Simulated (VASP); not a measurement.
Crystal: ZnF2.

```xyz
6
Lattice="4.5052 0.0000 0.0000 0.0000 4.5950 0.0000 0.0000 0.0000 3.0260" Properties=species:S:1:pos:R:3 pbc="T T T"
Zn    0.0000    0.0000    0.0000
Zn    2.2526    2.2975    1.5130
F     1.2970    1.4666    0.0000
F     0.9556    3.7641    1.5130
F     3.2082    3.1284    0.0000
F     3.5496    0.8309    1.5130
```

The cell was built by a generator and needn't be a form met in nature.

* Program: VASP 6.6.1
* Task: relaxation of cell and atoms
* Functional: PBEsol
* Potentials or basis: VASP PAW PBE potentials, release 64 (Zn, F)
* Cutoff: 600 eV
* k mesh: 4 × 4 × 6
* Occupations: gaussian, width 0.1 eV
* Spin: no spin polarisation

At the start: pressure 16.1 GPa; volume 10.44 Å³/atom.

Q: Where does the relaxation end?

A: Over 6 steps the energy falls by 53.4 meV/atom and the volume is 11.64 Å³/atom (+11.5 %); space group Pnnm (No. 58, to 0.05 Å).

The path:
```
step  energy change (eV)  largest force (eV/Å)  pressure (GPa)  volume (Å³)
   1              0.0000                0.2215           16.08        62.64
   2             -0.2706                0.1474           -4.57        72.63
   3             -0.3183                0.0722            0.21        69.50
   4             -0.3183                0.0758           -0.08        69.65
   5             -0.3194                0.0516           -0.16        69.72
   6             -0.3203                0.0261           -0.22        69.82
```

Final structure:
```
CELL_PARAMETERS angstrom
4.66724 0.00000 0.00000
0.00000 4.76130 0.00000
0.00000 0.00000 3.14182
ATOMIC_POSITIONS crystal
Zn 0.00000 0.00000 0.00000
Zn 0.50000 0.50000 0.50000
F 0.28789 0.31920 0.00000
F 0.21211 0.81920 0.50000
F 0.71211 0.68080 0.00000
F 0.78789 0.18080 0.50000
```

Caveat: the PAW data sets were made with another functional, which shifts forces and pressure a little.

Cost: the PBEsol cell relaxation behind this (6 atoms in its input) took 2.5 min of wall time on one MPI rank of Intel Xeon Platinum 8375C (Ice Lake). Command: `mpirun -np 1 vasp_std > vasp.out`. The host was shared with other jobs, which can slow a run.
